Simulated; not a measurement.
Two free-standing sheets computed with an electronic-structure code: WGe2N4 (MoSi2N4-type monolayer, relaxed with r2SCAN, a = 2.998 Å); ZrSi2N4 (MoSi2N4-type monolayer, relaxed with r2SCAN, a = 3.041 Å). These are one-electron levels of isolated sheets against the vacuum level; interface dipoles and quasiparticle corrections are left out. Computed values alone, no measurements; non-magnetic cells, some hypothetical.

```csv
level,WGe2N4 valence top (eV),WGe2N4 conduction bottom (eV),ZrSi2N4 valence top (eV),ZrSi2N4 conduction bottom (eV)
r2SCAN,-5.31,-3.91,-6.62,-5.25
HSE06,-5.55,-3.82,-7.16,-5.16
PBE0,-5.89,-3.50,-7.54,-4.83
```

**Question.** Work out the band offsets of the pair with HSE06.

**Answer.** Valence offset: -5.55 − (-7.16) = 1.61 eV, with WGe2N4 on top. Conduction offset: |-3.82 − (-5.16)| = 1.34 eV, with ZrSi2N4 lower.

**Question.** Which type of alignment is that, and where do carriers collect?

**Answer.** Type II: holes collect in WGe2N4 and electrons in ZrSi2N4, across an interlayer gap of -5.16 − (-5.55) = 0.39 eV. All levels in the table give this type.

**Question.** What is the lattice mismatch?

**Answer.** (3.041 − 2.998)/2.998 = +1.4 %, small enough for a commensurate stack with little strain.

**Question.** Do the edges of ZrSi2N4 straddle the water redox levels at pH 0, −4.44 and −5.67 eV?

**Answer.** The conduction bottom, -5.16 eV, lies 0.72 eV below H⁺/H₂, and the valence top, -7.16 eV, 1.49 eV below O₂/H₂O: no.

Spin-orbit coupling is left out, which matters wherever the heavy atoms make up the band edges.

Where an edge lies off the special points, it is a point of the mesh or the k point where a search put PBE's edge or least direct gap, reused for the other functionals, whose own edges may lie a little apart.

The meshes of the hybrids are coarse, so their gaps aren't converged to the digits shown.

Wall-clock times with 7 atoms in the input: PBE band structure (2 runs), 5.6 to 12 s each; r2SCAN single point (2 runs), 12 to 19 s each; PBE relaxation (2 runs), 25 to 48 s each; r2SCAN relaxation (2 runs), 39 to 63 s each; PBE0 single point (2 runs), 96 s to 2 min each; HSE06 single point (2 runs), 95 s to 2.1 min each. They ran on 4 threads of Arm Neoverse V1 or Arm Neoverse V2. This isn't a like-for-like benchmark. The hosts were shared with other jobs. The program was a development build.
